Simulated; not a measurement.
# HfN/SiC/Mo: conductance against the thickness of the layer, part 6 of 8

Aim: the conductance of HfN/SiC/Mo junctions as the barrier thickens. The lower electrode is HfN rock salt(001), the upper one Mo bcc(001); the barrier is SiC zinc blende(001) (C and C faces). In the first transport cell, after relaxation, the nearest pair of electrode and barrier is Hf–C at 2.28 Å, at a slant, at the lower face and Mo–C at 2.13 Å, at a slant, at the upper one. All share a net of side 3.097 Å, which strains the lower electrode by -3.3 %, the upper one by -1.7 % and the barrier by +0.0 %, against typed lattice constants near PBE's. The first steps treat the bulk electrodes alone.

PBE DFT, plane waves, PAW files (the session's first sound run).

So far, transmission at the Fermi level (a spin, zone mean): step 5 (the open system: T(E)) 0.00234; step 6 (40 atoms, atomic planes in the barrier 5, gap between the …) 0.00836; step 7 (42 atoms, atomic planes in the barrier 7, gap between the …) 0.00560. Also channels of the lower lead: step 5 1.31.

## (8) Conductance on a fine mesh, 44 atoms

Level of this step: PBE DFT, plane waves, PAW files; ballistic transmission by layer matching between semi-infinite leads.

System of this step: HfN/SiC/Mo. The cell holds 44 atoms: 12 N, 12 Hf, 5 C, 4 Si and 11 Mo. Its edges and angles: a = 3.097 Å, b = 3.097 Å, c = 67.938 Å, α = 90.0°, β = 90.0°, γ = 90.0°. Regions: left electrode, 24 atoms (12 N and 12 Hf); barrier, 9 atoms (5 C and 4 Si); right electrode, 11 atoms (11 Mo). Vacuum lies along c.

Barrier layers are added or taken out in the middle, and the relaxed faces stay.

input.yaml

```yaml
crystal:
  lattice:
    - [3.097, 0.0, 0.0]
    - [0.0, 3.097, 0.0]
    - [0.0, 0.0, 67.937761202]
  atoms:
    - { symbol: "N", position: [0.65463034, 0.65491422, 0.1030354824] }
    - { symbol: Hf, position: [0.15463034, 0.15491422, 0.1030354824] }
    - { symbol: "N", position: [0.15463034, 0.15491422, 0.1369719395] }
    - { symbol: Hf, position: [0.65463034, 0.65491422, 0.1369719395] }
    - { symbol: "N", position: [0.65463034, 0.65491422, 0.1709083967] }
    - { symbol: Hf, position: [0.15463034, 0.15491422, 0.1709083967] }
    - { symbol: "N", position: [0.15463034, 0.15491422, 0.2048448538] }
    - { symbol: Hf, position: [0.65463034, 0.65491422, 0.2048448538] }
    - { symbol: "N", position: [0.65463034, 0.65491422, 0.2387813109] }
    - { symbol: Hf, position: [0.15463034, 0.15491422, 0.2387813109] }
    - { symbol: "N", position: [0.15463034, 0.15491422, 0.272717768] }
    - { symbol: Hf, position: [0.65463034, 0.65491422, 0.272717768] }
    - { symbol: "N", position: [0.65463034, 0.65491422, 0.3066542251] }
    - { symbol: Hf, position: [0.15463034, 0.15491422, 0.3066542251] }
    - { symbol: "N", position: [0.15463034, 0.15491422, 0.3405906823] }
    - { symbol: Hf, position: [0.65463034, 0.65491422, 0.3405906823] }
    - { symbol: "N", position: [0.65463034, 0.65491422, 0.3745271394] }
    - { symbol: Hf, position: [0.15463034, 0.15491422, 0.3745271394] }
    - { symbol: "N", position: [0.15463034, 0.15491422, 0.4084635965] }
    - { symbol: Hf, position: [0.65463034, 0.65491422, 0.4084635965] }
    - { symbol: "N", position: [0.65463034, 0.65491422, 0.4424000536] }
    - { symbol: Hf, position: [0.15463034, 0.15491422, 0.4424000536] }
    - { symbol: "N", position: [0.15469492, 0.15483538, 0.474452949] }
    - { symbol: Hf, position: [0.65460112, 0.65483383, 0.4847569637] }
    - { symbol: C, position: [0.15486142, 0.65479462, 0.509455072] }
    - { symbol: Si, position: [0.15482551, 0.15477643, 0.524826286] }
    - { symbol: C, position: [0.65483253, 0.15475828, 0.5415416244] }
    - { symbol: Si, position: [0.6548314, 0.6547471, 0.5572260877] }
    - { symbol: C, position: [0.15484098, 0.65474332, 0.5737025671] }
    - { symbol: Si, position: [0.15484752, 0.15473723, 0.5894657017] }
    - { symbol: C, position: [0.65485619, 0.15472761, 0.6059042736] }
    - { symbol: Si, position: [0.65486502, 0.65472485, 0.6217109068] }
    - { symbol: C, position: [0.1548637, 0.65468106, 0.6387170372] }
    - { symbol: Mo, position: [0.65491756, 0.65453689, 0.6601647822] }
    - { symbol: Mo, position: [0.15483528, 0.15450365, 0.6845925809] }
    - { symbol: Mo, position: [0.65483528, 0.65450365, 0.7081894628] }
    - { symbol: Mo, position: [0.15483528, 0.15450365, 0.7317863446] }
    - { symbol: Mo, position: [0.65483528, 0.65450365, 0.7553832265] }
    - { symbol: Mo, position: [0.15483528, 0.15450365, 0.7789801083] }
    - { symbol: Mo, position: [0.65483528, 0.65450365, 0.8025769902] }
    - { symbol: Mo, position: [0.15483528, 0.15450365, 0.826173872] }
    - { symbol: Mo, position: [0.65483528, 0.65450365, 0.8497707539] }
    - { symbol: Mo, position: [0.15483528, 0.15450365, 0.8733676357] }
    - { symbol: Mo, position: [0.65483528, 0.65450365, 0.8969645176] }
kpoints:
  mp_grid: { grid: [10, 10, 1] }
scf:
  occupations: { method: fermi_dirac, width: 0.1 }
  max_iter: 150
hamiltonian:
  xc: pbe
output:
  transmission:
    kmesh: [26, 26]
    e_range: [-0.26, 0.27]
    de: 0.0375
    leads: [[10, 12], [38, 39]]
```

On the command line:

```
dft run input.yaml --threads 4 --pin off --max-ram 12288MiB --backend cpu --events-out ev --progress --plain --runs-dir out
```

Numbers of over 12 decimals in the logs are rounded to 6 here.

Output:

```text
Engine: dft, x86_64-unknown-linux-gnu
Pseudopotentials: kind: paw
Pseudopotential: N, paw, valence charge 5, recommended cutoff 420 eV (normal), N.paw
Pseudopotential: Hf, paw, valence charge 26, recommended cutoff 420 eV (normal), Hf.paw
Pseudopotential: C, paw, valence charge 4, recommended cutoff 420 eV (normal), C.paw
Pseudopotential: Si, paw, valence charge 4, recommended cutoff 420 eV (normal), Si.paw
Pseudopotential: Mo, paw, valence charge 14, recommended cutoff 420 eV (normal), Mo.paw
Functional definition: PBE
  parameter kappa = 0.804
  parameter beta = 0.066725
  exchange = pbe_x(kappa = kappa, mu = beta*pi^2/3)
  correlation = pbe_c(beta = beta)
Crystal: 44 atoms, lattice volume = 651.619 Å³
Basis set: ecut = 420 eV, 12851 PW (Γ)
Bands: 338, of which v1, the nominal top of the filled ones, is band 281 counted from 1 (280 counted from 0)
Symmetry: 1 space group operations
Space group: P1 (ITA 1), of the structure as read, at distance tolerance 8.7e-5 Å
k-points: 52 of 100 (time reversal used)
Non-local potential: N, projectors of the file, l = 0: 2, l = 1: 2, l = 2: 1
Non-local potential: Hf, projectors of the file, l = 0: 3, l = 1: 2, l = 2: 2, l = 3: 3
Non-local potential: C, projectors of the file, l = 0: 2, l = 1: 2, l = 2: 1
Non-local potential: Si, projectors of the file, l = 0: 2, l = 1: 2, l = 2: 2
Non-local potential: Mo, projectors of the file, l = 0: 3, l = 1: 2, l = 2: 2, l = 3: 1
PAW form: soft (Blöchl's): semilocal exchange-correlation on the pseudo side does not see the compensation charge
PAW one-centre angular grid: N, 110 points (default); XC on 64 Gauss nodes
PAW one-centre angular grid: Hf, 590 points (default); XC on 64 Gauss nodes
PAW one-centre angular grid: C, 110 points (default); XC on 64 Gauss nodes
PAW one-centre angular grid: Si, 110 points (default); XC on 64 Gauss nodes
PAW one-centre angular grid: Mo, 590 points (default); XC on 64 Gauss nodes
Initial density: superposition of atomic densities (neutral atoms: chi_scale 0, normalization atom), corrected by the library's trained network
Initial wavefunctions: pseudopotential atomic-orbital guess
Functional: x = pbe(κ = 0.804, μ = 0.219515), c = pbe(β = 0.066725)
SCF iter   1: F=—  HF=-251613.399710 eV  |F-HF|=—  |Δ(HF+E_count)|=         —  Δρ=1.23e-2  dr2=1.51e2  ethr=1.77e-3  ⟨swp⟩=7.0  Hψ=70554  notcnv=0  defer=376
preconditioner: auto → LDOS  [metal: Δε(μ)=0.000 eV  Ē_g=17.699 eV  σ=0.100 eV  W_gap=0.00  n_scr=204 (ndim 8)  ℏωp=33.0 eV  f_vac=0.164  D(μ)=15.41/eV (n_scr^D=80)  β→1.0]
SCF iter   2: F=—  HF=-251612.946218 eV  |F-HF|=—  |Δ(HF+E_count)|=   4.53e-1  Δρ=1.25e-2  dr2=4.11e1  ethr=1.77e-3  ⟨swp⟩=2.2  Hψ=22213  notcnv=0  defer=708
[...]
SCF iter   8: F=—  HF=-251612.474726 eV  |F-HF|=—  |Δ(HF+E_count)|=   1.98e-5  Δρ=4.46e-5  dr2=5.13e-5  ethr=2.96e-7  ⟨swp⟩=2.1  Hψ=25754  notcnv=0  defer=560
SCF iter   9: F=—  HF=-251612.475189 eV  |F-HF|=—  |Δ(HF+E_count)|=   4.63e-4  Δρ=1.61e-5  dr2=1.01e-5  ethr=9.13e-9  ⟨swp⟩=2.9  Hψ=29228  notcnv=0  defer=567
SCF iter  10: F=—  HF=-251612.475189 eV  |F-HF|=—  |Δ(HF+E_count)|=   8.00e-8  Δρ=8.81e-6  dr2=5.41e-6  ethr=1.79e-9  ⟨swp⟩=2.5  Hψ=26757  notcnv=0  defer=567
SCF iter  11: F=—  HF=-251612.475189 eV  |F-HF|=—  |Δ(HF+E_count)|=   3.27e-8  Δρ=3.42e-6  dr2=4.60e-7  ethr=9.62e-10  ⟨swp⟩=2.1  Hψ=26236  notcnv=0  defer=567
SCF iter  12: F=—  HF=-251612.475189 eV  |F-HF|=—  |Δ(HF+E_count)|=   3.27e-8  Δρ=1.64e-6  dr2=1.81e-7  ethr=1.78e-11  ⟨swp⟩=12.9  Hψ=64270  notcnv=0
SCF iter  13: F=-251612.475189 eV  HF=-251612.475189 eV  |F-HF|=7.80e-8  |Δ(HF+E_count)|=   9.92e-9  Δρ=9.36e-7  dr2=8.32e-8  ethr=1.78e-11  ⟨swp⟩=3.4  Hψ=38837  notcnv=0
SCF 1 converged in 13 iterations: F = -251612.475189 eV  dr2 = 8.32e-8
[...]
transmission: 1802 of 18020 steps passed
transmission: 3604 of 18020 steps passed
[...]
transmission: 12614 of 18020 steps passed
WARN: the run was ended behind the SCF: a stop after 12938 completed steps of the transmission. The result of record stands; what else was asked for is given out only as far as it was finished by then, or is formed of that. The run will not end as completed
SCF converged after 13 iterations
Free energy (F): -251612.475189 eV
Harris-Foulkes:  -251612.475189 eV  (|F-HF|=7.80e-8)
Internal energy: -251611.937032 eV  (E = F + TS)
E sigma→0 (E₀):  -251612.206111 eV
Entropy (-TS):   -0.538157 eV (-12.231 meV/atom)
Fermi energy:    16.384592 eV
--- Per-component energies (eV) ---
  E_band       = -1501.838813
  E_kinetic    = 12190.124605
  E_local      = -1763421.534991  (includes V_loc(G=0)·N_el)
  E_nonlocal   = -12568.301321
  E_hartree    = 877127.152850
  E_xc         = -6834.779741
  E_vxc        = -7162.583405  (∫ρ·V_xc dr)
  E_paw        = -122427.894837  (= ΣΔE_a)
  E_vpaw       = 15206.135236  (= ΣTr[D̂ρ^β])
  E_aug_tail   = 0.001668  (compensation charges beyond the density's cutoff)
  E_ewald      = 764323.294735
  E_smearing   = -0.538157  (= −TS)
  E_closure    = -0.000000  (closes the sum)
  Σ components = -251612.475189   (vs F -251612.475189, Δ=0.00e0)
--- Band table (eV; the first three rows and the last of 52) ---
  k-point 0: bands = [... 277 lower, 15.4375, 15.4713, 15.4942, 15.6128, 15.6334, 15.8588, 15.9199, 15.9315, ... 53 higher]
  k-point 1: bands = [... 277 lower, 15.5935, 15.6525, 15.6988, 15.8317, 15.8833, 15.8927, 16.0274, 16.0775, ... 53 higher]
  k-point 2: bands = [... 277 lower, 15.6604, 15.8763, 16.1710, 16.2216, 16.2599, 16.3652, 16.4653, 16.4662, ... 53 higher]
  k-point 51: bands = [... 277 lower, 15.8088, 15.9046, 16.1118, 16.1182, 16.3520, 16.7422, 17.0425, 17.0481, ... 53 higher]
Error: SIGTERM received: cancelled by the caller after 12938 completed steps of the transmission, in an analysis behind the self-consistent cycle: that cycle's result was reported, and what else the deck asks for behind it is given out only as far as it was finished by then, or is formed of that: a resume of the run directory makes the rest
```

The job ended after 14 min (4 threads of Intel Xeon Platinum 8375C at 2.90GHz (Ice Lake), shared host; peak memory 9.6 GiB).

The run was cut off at the time limit after its SCF cycle had converged; no result of it is taken.

The program's message: “Error: SIGTERM received: cancelled by the caller after 12938 completed steps of the transmission, in an analysis behind the self-consistent cycle: that cycle's result was reported, and what else the d …”

## (9) Conductance on a fine mesh, 46 atoms

System of this step: HfN/SiC/Mo. The cell holds 46 atoms: 12 N, 12 Hf, 6 C, 5 Si and 11 Mo. Cell: a = 3.097 Å, b = 3.097 Å, c = 70.128 Å, α = 90.0°, β = 90.0°, γ = 90.0°. Regions: left electrode, 24 atoms (12 N and 12 Hf); barrier, 11 atoms (6 C and 5 Si); right electrode, 11 atoms (11 Mo). Vacuum lies along c.

Barrier layers are added or taken out in the middle, and the relaxed faces stay.

input.yaml

```yaml
crystal:
  lattice:
    - [3.097, 0.0, 0.0]
    - [0.0, 3.097, 0.0]
    - [0.0, 0.0, 70.1280483995]
  atoms:
    - { symbol: "N", position: [0.65463034, 0.65491422, 0.0998174077] }
    - { symbol: Hf, position: [0.15463034, 0.15491422, 0.0998174077] }
    - { symbol: "N", position: [0.15463034, 0.15491422, 0.1326939382] }
    - { symbol: Hf, position: [0.65463034, 0.65491422, 0.1326939382] }
    - { symbol: "N", position: [0.65463034, 0.65491422, 0.1655704687] }
    - { symbol: Hf, position: [0.15463034, 0.15491422, 0.1655704687] }
    - { symbol: "N", position: [0.15463034, 0.15491422, 0.1984469991] }
    - { symbol: Hf, position: [0.65463034, 0.65491422, 0.1984469991] }
    - { symbol: "N", position: [0.65463034, 0.65491422, 0.2313235296] }
    - { symbol: Hf, position: [0.15463034, 0.15491422, 0.2313235296] }
    - { symbol: "N", position: [0.15463034, 0.15491422, 0.2642000601] }
    - { symbol: Hf, position: [0.65463034, 0.65491422, 0.2642000601] }
    - { symbol: "N", position: [0.65463034, 0.65491422, 0.2970765905] }
    - { symbol: Hf, position: [0.15463034, 0.15491422, 0.2970765905] }
    - { symbol: "N", position: [0.15463034, 0.15491422, 0.329953121] }
    - { symbol: Hf, position: [0.65463034, 0.65491422, 0.329953121] }
    - { symbol: "N", position: [0.65463034, 0.65491422, 0.3628296515] }
    - { symbol: Hf, position: [0.15463034, 0.15491422, 0.3628296515] }
    - { symbol: "N", position: [0.15463034, 0.15491422, 0.3957061819] }
    - { symbol: Hf, position: [0.65463034, 0.65491422, 0.3957061819] }
    - { symbol: "N", position: [0.65463034, 0.65491422, 0.4285827124] }
    - { symbol: Hf, position: [0.15463034, 0.15491422, 0.4285827124] }
    - { symbol: "N", position: [0.15469492, 0.15483538, 0.4596345098] }
    - { symbol: Hf, position: [0.65460112, 0.65483383, 0.4696167025] }
    - { symbol: C, position: [0.15486142, 0.65479462, 0.4935434225] }
    - { symbol: Si, position: [0.15482551, 0.15477643, 0.5084345523] }
    - { symbol: C, position: [0.65483253, 0.15475828, 0.5246278258] }
    - { symbol: Si, position: [0.6548314, 0.6547471, 0.5398224212] }
    - { symbol: C, position: [0.15484098, 0.65474332, 0.555784296] }
    - { symbol: Si, position: [0.1548314, 0.1547471, 0.5710551055] }
    - { symbol: C, position: [0.65484098, 0.15474332, 0.5870169803] }
    - { symbol: Si, position: [0.65484752, 0.65473723, 0.6022877898] }
    - { symbol: C, position: [0.15485619, 0.65472761, 0.618212941] }
    - { symbol: Si, position: [0.15486502, 0.15472485, 0.6335258906] }
    - { symbol: C, position: [0.6548637, 0.15468106, 0.6500008739] }
    - { symbol: Mo, position: [0.15491756, 0.15453689, 0.6707787483] }
    - { symbol: Mo, position: [0.65483528, 0.65450365, 0.6944436013] }
    - { symbol: Mo, position: [0.15483528, 0.15450365, 0.7173034892] }
    - { symbol: Mo, position: [0.65483528, 0.65450365, 0.7401633771] }
    - { symbol: Mo, position: [0.15483528, 0.15450365, 0.7630232649] }
    - { symbol: Mo, position: [0.65483528, 0.65450365, 0.7858831528] }
    - { symbol: Mo, position: [0.15483528, 0.15450365, 0.8087430407] }
    - { symbol: Mo, position: [0.65483528, 0.65450365, 0.8316029286] }
    - { symbol: Mo, position: [0.15483528, 0.15450365, 0.8544628165] }
    - { symbol: Mo, position: [0.65483528, 0.65450365, 0.8773227044] }
    - { symbol: Mo, position: [0.15483528, 0.15450365, 0.9001825923] }
kpoints:
  mp_grid: { grid: [10, 10, 1] }
scf:
  occupations: { method: fermi_dirac, width: 0.1 }
  max_iter: 150
hamiltonian:
  xc: pbe
output:
  transmission:
    kmesh: [26, 26]
    e_range: [-0.26, 0.27]
    de: 0.0375
    leads: [[10, 12], [40, 41]]
```

Output:

```text
Engine: dft, x86_64-unknown-linux-gnu
Pseudopotentials: kind: paw
Pseudopotential: N, paw, valence charge 5, recommended cutoff 420 eV (normal), N.paw
Pseudopotential: Hf, paw, valence charge 26, recommended cutoff 420 eV (normal), Hf.paw
Pseudopotential: C, paw, valence charge 4, recommended cutoff 420 eV (normal), C.paw
Pseudopotential: Si, paw, valence charge 4, recommended cutoff 420 eV (normal), Si.paw
Pseudopotential: Mo, paw, valence charge 14, recommended cutoff 420 eV (normal), Mo.paw
Functional definition: PBE
  parameter kappa = 0.804
  parameter beta = 0.066725
  exchange = pbe_x(kappa = kappa, mu = beta*pi^2/3)
  correlation = pbe_c(beta = beta)
Crystal: 46 atoms, lattice volume = 672.627 Å³
Basis set: ecut = 420 eV, 13251 PW (Γ)
Bands: 342, of which v1, the nominal top of the filled ones, is band 285 counted from 1 (284 counted from 0)
Symmetry: 1 space group operations
Space group: P1 (ITA 1), of the structure as read, at distance tolerance 8.8e-5 Å
k-points: 52 of 100 (time reversal used)
Non-local potential: N, projectors of the file, l = 0: 2, l = 1: 2, l = 2: 1
Non-local potential: Hf, projectors of the file, l = 0: 3, l = 1: 2, l = 2: 2, l = 3: 3
Non-local potential: C, projectors of the file, l = 0: 2, l = 1: 2, l = 2: 1
Non-local potential: Si, projectors of the file, l = 0: 2, l = 1: 2, l = 2: 2
Non-local potential: Mo, projectors of the file, l = 0: 3, l = 1: 2, l = 2: 2, l = 3: 1
PAW form: soft (Blöchl's): semilocal exchange-correlation on the pseudo side does not see the compensation charge
PAW one-centre angular grid: N, 110 points (default); XC on 64 Gauss nodes
PAW one-centre angular grid: Hf, 590 points (default); XC on 64 Gauss nodes
PAW one-centre angular grid: C, 110 points (default); XC on 64 Gauss nodes
PAW one-centre angular grid: Si, 110 points (default); XC on 64 Gauss nodes
PAW one-centre angular grid: Mo, 590 points (default); XC on 64 Gauss nodes
Initial density: superposition of atomic densities (neutral atoms: chi_scale 0, normalization atom), corrected by the library's trained network
Initial wavefunctions: pseudopotential atomic-orbital guess
Functional: x = pbe(κ = 0.804, μ = 0.219515), c = pbe(β = 0.066725)
SCF iter   1: F=—  HF=-252500.557936 eV  |F-HF|=—  |Δ(HF+E_count)|=         —  Δρ=1.20e-2  dr2=1.54e2  ethr=1.77e-3  ⟨swp⟩=7.0  Hψ=72157  notcnv=0  defer=299
preconditioner: auto → LDOS  [metal: Δε(μ)=0.005 eV  Ē_g=17.512 eV  σ=0.100 eV  W_gap=0.01  n_scr=214 (ndim 8)  ℏωp=32.7 eV  f_vac=0.158  D(μ)=15.45/eV (n_scr^D=64)  β→1.0]
SCF iter   2: F=—  HF=-252499.984839 eV  |F-HF|=—  |Δ(HF+E_count)|=   5.73e-1  Δρ=1.13e-2  dr2=2.72e1  ethr=1.77e-3  ⟨swp⟩=2.1  Hψ=22382  notcnv=0  defer=687
[...]
iter 13 met the thresholds in force, and the SCF goes on: an eigenvalue changes by 11.27 meV, over its tolerance of 10.00 meV (output.eigenvalues, Limitations)
SCF iter  13: F=-252499.622118 eV  HF=-252499.622118 eV  |F-HF|=6.74e-8  |Δ(HF+E_count)|=   3.01e-8  Δρ=1.30e-6  dr2=7.85e-8  ethr=1.75e-11  ⟨swp⟩=11.5  Hψ=58013  notcnv=0
iter 14 met the thresholds in force, and the SCF goes on: an eigenvalue changes by 11.27 meV, over its tolerance of 10.00 meV (output.eigenvalues, Limitations)
SCF iter  14: F=-252499.622118 eV  HF=-252499.622118 eV  |F-HF|=5.65e-9  |Δ(HF+E_count)|=  6.98e-10  Δρ=3.71e-7  dr2=6.38e-9  ethr=1.38e-11  ⟨swp⟩=1.0  Hψ=46166  notcnv=0
SCF iter  15: F=-252499.622118 eV  HF=-252499.622118 eV  |F-HF|=1.08e-9  |Δ(HF+E_count)|=   1.14e-9  Δρ=1.17e-7  dr2=4.70e-10  ethr=1.12e-12  ⟨swp⟩=1.9  Hψ=47644  notcnv=0
SCF 1 converged in 15 iterations: F = -252499.622118 eV  dr2 = 4.70e-10
[...]
transmission: 1938 of 19380 steps passed
WARN: the run was ended behind the SCF: a stop after 2750 completed steps of the transmission. The result of record stands; what else was asked for is given out only as far as it was finished by then, or is formed of that. The run will not end as completed
SCF converged after 15 iterations
an eigenvalue changed by more than its tolerance at an iteration that met the thresholds in force, so the SCF went on 2 times: the last check was not made
the last check of whether an eigenvalue changes by more than its tolerance under the output density was not made (no_room)
Free energy (F): -252499.622118 eV
Harris-Foulkes:  -252499.622118 eV  (|F-HF|=1.08e-9)
Internal energy: -252499.083240 eV  (E = F + TS)
E sigma→0 (E₀):  -252499.352679 eV
Entropy (-TS):   -0.538877 eV (-11.715 meV/atom)
Fermi energy:    16.182343 eV
--- Per-component energies (eV) ---
  E_band       = -1537.795239
  E_kinetic    = 12325.023051
  E_local      = -1851285.427487  (includes V_loc(G=0)·N_el)
  E_nonlocal   = -12516.639900
  E_hartree    = 921006.920278
  E_xc         = -6940.005229
  E_vxc        = -7271.592161  (∫ρ·V_xc dr)
  E_paw        = -123039.911604  (= ΣΔE_a)
  E_vpaw       = 15196.995473  (= ΣTr[D̂ρ^β])
  E_aug_tail   = 0.001690  (compensation charges beyond the density's cutoff)
  E_ewald      = 807950.955960
  E_smearing   = -0.538877  (= −TS)
  E_closure    = -0.000000  (closes the sum)
  Σ components = -252499.622118   (vs F -252499.622118, Δ=0.00e0)
--- Band table (eV; the first three rows and the last of 52) ---
  k-point 0: bands = [... 281 lower, 15.2407, 15.2939, 15.2960, 15.4102, 15.4857, 15.6566, 15.7225, 15.7241, ... 53 higher]
  k-point 1: bands = [... 281 lower, 15.3696, 15.4543, 15.4966, 15.6291, 15.6808, 15.6922, 15.8261, 15.8749, ... 53 higher]
  k-point 2: bands = [... 281 lower, 15.4584, 15.6742, 15.9689, 16.0186, 16.0576, 16.1624, 16.2536, 16.2640, ... 53 higher]
  k-point 51: bands = [... 281 lower, 15.6043, 15.6878, 15.9098, 15.9162, 16.1476, 16.5342, 16.8405, 16.8461, ... 53 higher]
Error: SIGTERM received: cancelled by the caller after 2750 completed steps of the transmission, in an analysis behind the self-consistent cycle: that cycle's result was reported, and what else the deck asks for behind it is given out only as far as it was finished by then, or is formed of that: a resume of the run directory makes the rest
```

The job ended after 11 min (4 threads; peak memory 10 GiB).

The run was cut off at the time limit after its SCF cycle had converged; no result of it is taken.

The program's message: “Error: SIGTERM received: cancelled by the caller after 2750 completed steps of the transmission, in an analysis behind the self-consistent cycle: that cycle's result was reported, and what else the de …”

(Part 6 of 8 ends here.)

[Logs are printed without paths, hosts, clocks, repeated set-up lines and the standing remarks that a program may print on its own settings, such as how far it seeks lower states.]

[Hosts, paths, dates, database ids (printed as entryN), source tags and the programs' standing remarks are cut or masked in the printed files.]
